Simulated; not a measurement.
# Ge2Cl: competing structures

These are results of DFT PBE, scalar-relativistic, plane waves, PAW, not measurements. All cells share a 420 eV cutoff and Γ-centred k meshes spaced at most about 0.3 Å⁻¹ (about 0.25 or finer for metals, 2π included). No spin polarisation.

Formation energies are uncorrected and refer to the elements' standard structures at the same level (Cl₂ as a molecule).

Temperature and zero-point effects are left out. Only the structures computed here compete, so a lower one can exist. The k mesh leaves some 4 meV/atom of noise in the energy of each metallic cell. Weakly bound directions are ill-defined at this level, which has no dispersion term (P-3m1, R-3m, P6_3/mmc, Pmna), and this can change margins and order among such cells.

Invented guesses were relaxed alike, and ends that match in structure were merged. ΔE counts from the first row. Coordination counts Cl atoms around Ge (those within 1.25 times the shortest such distance or 1.15 times the sum of covalent radii; a plus sign parts nearer from farther groups; the shortest distance is added where it is long for a bond; a slash parts the counts of unlike sites). The ends were matched against large subsets of the Crystallography Open Database and the Materials Project, so a missing match doesn't prove that a structure is unreported.

```tsv
#	reached from	type and space group	atoms	Å³/atom	coordination	ΔE (meV/atom)	gap on mesh (eV)	in databases
1	a cell proposed by chemical analogy	P-3m1 (No. 164)	6	29.0	Ge 1/3 from 3.8 Å	0	0.00	no match
2	a cell proposed by chemical analogy	R-3m (No. 166)	6	29.0	Ge 1/3 from 3.8 Å	0	0.00	no match
3	a cell proposed by chemical analogy	P6_3/mmc (No. 194)	12	29.0	Ge 1/3 from 3.8 Å	9	0.00	no match
4	a cell proposed by chemical analogy	Pmna (No. 53)	12	28.8	Ge 1/1+2 from 3.9 Å	21	0.00	no match
```

The first two are tied within the noise. The first: Space group P-3m1 (No. 164), trigonal, a = 4.127 Å, c = 11.793 Å. Ge on its first site has 1 Cl at 2.18 Å and 3 Ge at 2.51 Å; Ge on its second site has 4 Ge at 2.49–2.51 Å; Cl has 1 Ge at 2.18 Å. Its energy over the elements is −0.38 eV/atom. A negative formation energy is needed for stability but isn't enough: competing phases decide. An observed structure of this formula, if there is one, may be missing.

```cif
data_structure
_symmetry_space_group_name_H-M 'P 1'
_symmetry_Int_Tables_number 1
_cell_length_a 4.1267
_cell_length_b 4.1267
_cell_length_c 11.7926
_cell_angle_alpha 90.000
_cell_angle_beta 90.000
_cell_angle_gamma 120.000
_cell_volume 173.92
loop_
_atom_site_label
_atom_site_type_symbol
_atom_site_fract_x
_atom_site_fract_y
_atom_site_fract_z
_atom_site_occupancy
Ge1 Ge 0.33333 0.66667 0.17156 1
Ge2 Ge 0.66667 0.33333 0.82844 1
Ge3 Ge 0.00000 0.00000 0.10562 1
Ge4 Ge 0.00000 0.00000 0.89438 1
Cl1 Cl 0.33333 0.66667 0.35636 1
Cl2 Cl 0.66667 0.33333 0.64364 1
```

The second: Space group R-3m (No. 166), trigonal, a = 4.127 Å, c = 35.418 Å. Around Ge on its first site lie 1 Cl at 2.18 Å and 3 Ge at 2.51 Å; Ge on its second site has 4 Ge at 2.49–2.51 Å; around Cl lies 1 Ge at 2.18 Å. Counting Cl atoms around Ge, the first and the second both have Ge 1/3 from 3.8 Å. The first and the second both hold Ge–Ge nets. Cells relaxed within their symmetry can be saddle points.

```cif
data_structure
_symmetry_space_group_name_H-M 'R-3m:H'
_symmetry_Int_Tables_number 166
_cell_length_a 4.1265
_cell_length_b 4.1265
_cell_length_c 35.4183
_cell_angle_alpha 90.000
_cell_angle_beta 90.000
_cell_angle_gamma 120.000
_cell_volume 522.31
loop_
_atom_site_label
_atom_site_type_symbol
_atom_site_symmetry_multiplicity
_atom_site_Wyckoff_symbol
_atom_site_fract_x
_atom_site_fract_y
_atom_site_fract_z
_atom_site_occupancy
Ge1 Ge 6 c 0.33333 0.66667 0.94288 1
Ge2 Ge 6 c 0.33333 0.66667 0.70183 1
Cl1 Cl 6 c 0.33333 0.66667 0.88136 1
```

The two lowest cells contain essentially the same slab: two buckled germanium layers joined by Ge–Ge bonds and capped by chlorine on both faces. Inner germanium has four Ge neighbours, while outer germanium has three and one terminal Cl at 2.18 Å. Every germanium thus forms four sp³-type bonds, and chlorine saturates what would otherwise be dangling bonds. The tie between these cells follows from their shared covalent framework: they differ in how the slabs are stacked, which barely alters the bonding.

This electron-precise bonding makes the zero gap suspect as evidence of metallicity. Elemental germanium is a semiconductor, yet PBE commonly closes its gap too, and confinement in so thin a slab would normally widen it. Electronegative chlorine and slightly stretched Ge–Ge bonds may work the other way, by lowering antibonding states with Ge s character. A small-gap semiconductor therefore remains plausible. The negative formation energy probably owes most to the strong, polar Ge–Cl bonds, since the Ge–Ge network largely retains the bonding of the element.
